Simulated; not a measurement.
Theory: DFT PBE, scalar-relativistic, plane waves, PAW. Settings: cutoff 420 eV, Γ-centred meshes spaced at most about 0.3 Å⁻¹, and about 0.25 Å⁻¹ or finer for metals (2π included), Gaussian smearing. No spin polarisation in the final relaxations.

All energies are static (0 K, no zero-point motion).

Two forms of CaGeN were relaxed alike.

A.

```xyz
3
Lattice="4.1062 0.0000 0.0000 -2.0531 3.5561 0.0000 0.0000 0.0000 4.1398" Properties=species:S:1:pos:R:3 pbc="T T T"
Ca    0.0000    0.0000    2.0699
Ge    2.0531    1.1854    0.0000
N     2.0531    1.1854    2.0699
```

B.

```xyz
6
Lattice="3.7715 0.0000 0.0000 -1.8857 3.2662 0.0000 0.0000 0.0000 8.4083" Properties=species:S:1:pos:R:3 pbc="T T T"
Ca    0.0000    0.0000    0.0000
Ca    0.0000    0.0000    4.2042
Ge    0.0000    2.1775    2.1021
Ge    1.8857    1.0887    6.3062
N     0.0000    2.1775    6.3062
N     1.8857    1.0887    2.1021
```

Question: Which would you expect to be lower, and how large is the difference?

Answer: A is lower, by 196 meV/atom. A has space group P-6m2 (No. 187), 20.1 Å³/atom and no gap on its mesh; B has space group P6_3/mmc (No. 194), 17.3 Å³/atom and no gap. Counting Ge or N atoms around Ca (for each partner element, those within 1.25 times its shortest distance or 1.15 times the sum of covalent radii, where it is the nearest in units of that sum or under 1.3; a plus sign parts groups by distance over the sum of covalent radii), A has Ca 9 and B has Ca 6+6. The lower one is the more open, so pressure narrows the difference. In A, around Ca lie 3 N at 2.37 Å and 6 Ge at 3.15 Å; Ge is surrounded by 2 N at 2.07 Å and 6 Ca at 3.15 Å; N has 2 Ge at 2.07 Å and 3 Ca at 2.37 Å. In B, Ca has 6 Ge at 3.03 Å and 6 N at 3.03 Å; around Ge lie 3 N at 2.18 Å and 6 Ca at 3.03 Å; N is surrounded by 3 Ge at 2.18 Å and 6 Ca at 3.03 Å. Both come from invented guesses.

In P-6m2 an odd number of electrons in the primitive cell allows no gap without spin; a larger cell or a magnetic state could open one. Cells relaxed within their symmetry can be saddle points.

Of two of the runs behind this (PBE cell relaxation; inputs of 3 to 6 atoms), the shorter took 76 s of wall time and the longer 80 s, on one thread of AMD EPYC 7R43 (Zen 3). Launch command: `dft run input.yaml --threads 1 --pin off --max-ram 2560MiB --backend cpu --events-out ev --progress --plain --runs-dir out`. The hosts were shared with other jobs. The program was a development build.
